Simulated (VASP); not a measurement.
A run of VASP 6.6.1:

The input INCAR:

```
ALGO     = Normal         # electronic algorithm
DIPOL    = 0.5 0.5 0.500
EDIFF    = 1E-6           # SCF threshold, eV
ENCUT    = 520            # plane-wave cutoff, eV
GGA      = PE             # functional
IDIPOL   = 3            
ISIF     = 2              # what is computed and relaxed
ISMEAR   = 0              # smearing method
IVDW     = 12             # dispersion correction
KPAR     = 4            
LASPH    = T              # aspherical terms in the spheres
LCHARG   = T              # write CHGCAR
LDIPOL   = T            
LREAL    = F              # projectors in reciprocal space
LVACPOTAV= T            
LVHAR    = T            
LWAVE    = F              # write WAVECAR
NELM     = 100            # most SCF steps
PREC     = Accurate       # precision mode
SIGMA    = 0.03           # smearing width, eV
```

KPOINTS

```
k-points
0
Gamma
  6 6 1
```

Contents of POSCAR:

```
PbS                                     
1.0
    4.1956604700      0.0000000000      0.0000000000
    0.0000000000      4.1956604700      0.0000000000
    0.0000000000      0.0000000000     28.8339000000
  Pb              S             
     6     6
Direct
     0.0000000000000000    0.0000000000000000    0.2448059099731349
     0.5000000000000000    0.5000000000000000    0.3429921922581892
     1.0000000000000000    1.0000000000000000    0.4496377110707404
     0.5000000000000000    0.5000000000000000    0.5503622889292595
     1.0000000000000000    1.0000000000000000    0.6570078077418108
     0.5000000000000000    0.5000000000000000    0.7551940900268650
     0.5000000000000000    0.5000000000000000    0.2464230367898853
     1.0000000000000000    0.0000000000000000    0.3408920814121293
     0.5000000000000000    0.5000000000000000    0.4516444141661138
     1.0000000000000000    0.0000000000000000    0.5483555858338862
     0.5000000000000000    0.5000000000000000    0.6591079185878707
     1.0000000000000000    0.0000000000000000    0.7535769632101149
```

Potentials or basis: VASP PAW PBE potentials, release 64 (Pb_d, S).

Command:

```bash
$ cat potpaw_PBE.64/Pb_d/POTCAR potpaw_PBE.64/S/POTCAR > POTCAR
$ mpirun -np 4 vasp_std > vasp.out
```

Hardware: 4 MPI ranks on Intel(R) Xeon(R) Platinum 8488C (Sapphire Rapids), on a shared host.

Question: Estimate the wall time of this run.

Answer: Wall time 2.8 min on 4 MPI ranks on Intel(R) Xeon(R) Platinum 8488C (Sapphire Rapids) (shared host), peak memory 0.64 GiB a rank. Counts: scf iterations 23, k points 10.
